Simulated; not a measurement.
## Calculated electric field gradients for Mo₃S₄ at a changed volume

The cell is an entry of the Crystallography Open Database (COD), relaxed with PBE at fixed cell and then changed (volume scaled by 1.02, ions relaxed).

Space group R-3:H (No. 148); a = 9.2609, c = 10.9521 Å, γ = 120.00°.

```
site  Wyckoff  site symmetry       x       y       z
  Mo      18f              1  0.8235  0.8387  0.3899
  S7       6c             3.  0.0000  0.0000  0.2212
  S9      18f              1  0.9712  0.6849  0.4181
```

One atom of each set is listed; the run and its k-mesh use a cell of 14 atoms with edges of 6.47, 6.47, 6.47 Å.

All values are calculated (DFT, PBE, plane waves and PAW, scalar-relativistic, 420 eV cutoff, Γ-centred 6×6×6 k-points, Fermi–Dirac smearing 0.05 eV), not measured.

V_zz is the principal component of the electric field gradient with the largest magnitude, η = (V_xx − V_yy)/V_zz and C_Q = eQV_zz/h.

⁹⁷Mo: I = 5/2, Q = 255.0 mb; ³³S: I = 3/2, Q = -69.40 mb. Nuclear quadrupole moments: year-2017 set (Pyykkö).

| site | atoms | first shell | V_xx, V_yy, V_zz (10²¹ V/m²) | η | C_Q (MHz) |
| --- | --- | --- | --- | --- | --- |
| Mo | 6 | 5 S at 2.42–2.45 Å; also 2 Mo at 2.72 Å | -0.11, -2.06, 2.17 | 0.90 | 13.4 |
| S7 | 2 | 3 Mo at 2.42 Å | 0.65, 0.65, -1.29 | 0.00 | 2.17 |
| S9 | 6 | 4 Mo at 2.43–2.45 Å | 0.28, 4.00, -4.28 | 0.87 | 7.18 |

An axis of threefold or higher order runs through S7, so V_zz lies along it and η is zero.

With no gap above 0.1 eV, as in a metal, the gradients can converge slowly in k. Without spin–orbit coupling (the program notes it for Mo) the gradients can shift by some per cent, and by up to a factor of two, as the program warns.

Run time: the run behind this (14 atoms in its input) took 66 s on 4 threads of Intel Xeon Platinum 8259CL (Skylake/Cascade Lake), with a peak memory of 1.3 GiB. The command was `dft run input.yaml --threads 4 --pin off --max-ram 8192MiB --backend cpu --events-out ev --progress --plain --runs-dir out`. The host was shared with other jobs. The program was a development build.
